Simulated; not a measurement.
Theory: DFT PBE, scalar-relativistic, plane waves, PAW. Settings: cutoff 420 eV, Γ-centred meshes spaced at most about 0.3 Å⁻¹, and about 0.25 Å⁻¹ or finer for metals (2π included), Gaussian smearing. No spin polarisation.

Each guess is relaxed in cell and atoms at zero pressure, on a coarse mesh first where it starts far from rest and then on a converged one. The steps can't lower the symmetry of the start, but it can rise. Energies are static (0 K, no zero-point motion).

Two unrelaxed guesses for PtSeS₃:

A.

Space group Cmmm (No. 65). a = 6.574 Å, b = 6.593 Å, c = 4.658 Å, α = 90.00°, β = 90.00°, γ = 90.00°
| atom | site | symmetry | x | y | z |
| --- | --- | --- | --- | --- | --- |
| Pt | 2c | mmm | 0.5000 | 0.0000 | 0.5000 |
| Se | 2a | mmm | 0.0000 | 0.0000 | 0.0000 |
| S | 2d | mmm | 0.0000 | 0.0000 | 0.5000 |
| S | 4e | ..2/m | 0.2500 | 0.7500 | 0.0000 |

B.

Space group Fm-3m (No. 225). a = 9.433 Å, b = 9.433 Å, c = 9.433 Å, α = 90.00°, β = 90.00°, γ = 90.00°
```json
{"atom": "Pt", "site": "4b", "symmetry": "m-3m", "x": "0.5000", "y": "0.0000", "z": "0.0000"}
{"atom": "Pt", "site": "4a", "symmetry": "m-3m", "x": "0.0000", "y": "0.0000", "z": "0.0000"}
{"atom": "Se", "site": "8c", "symmetry": "-43m", "x": "0.2500", "y": "0.2500", "z": "0.7500"}
{"atom": "S", "site": "24e", "symmetry": "4m.m", "x": "0.0000", "y": "0.0000", "z": "0.7437"}
```

Problem. Where do they end, and which end is lower?

Solution. A ends lower, by 111 meV/atom. A: Cmmm at 20.2 Å³/atom → Cmmm at 24.1 Å³/atom; B: Fm-3m at 21.0 Å³/atom → Pm-3m (cubic perovskite type) at 20.6 Å³/atom. Counting S atoms around Pt and Se (those within 1.25 times the shortest such distance or 1.15 times the sum of covalent radii; the shortest distance is added where it is long for a bond), the end of A has Pt 2, Se 6 and the end of B has Pt 6, Se 12 from 3.3 Å. The end of A holds S–S chains (shortest 2.19 Å); in the end of B the shortest S–S distance is 3.32 Å. End of A. Conventional cell: a = 4.388 Å, b = 9.586 Å, c = 5.720 Å. Pt has 2 S at 2.19 Å; around Se lie 4 S at 2.64 Å and 2 S at 2.86 Å; S on a site of symmetry mmm has 2 Pt at 2.19 Å and 2 Se at 2.86 Å; 1 more site not described. End of B. Conventional cell: a = 4.690 Å. Around Pt lie 6 S at 2.35 Å; Se has 12 S at 3.32 Å (long contacts); S has 2 Pt at 2.35 Å, 4 Se at 3.32 Å and 8 S at 3.32 Å.

Ends held by symmetry can be saddle points. Neither end is the lowest form computed: that has space group P4mm (No. 99) and lies 0.33 eV/atom below the better end. Even the lowest of the cells shown lies +0.60 eV/atom against the elements. Spin–orbit coupling, which can matter for Pt, is left out. Some candidate types were left out of the draw beforehand, so a known form may be missing.
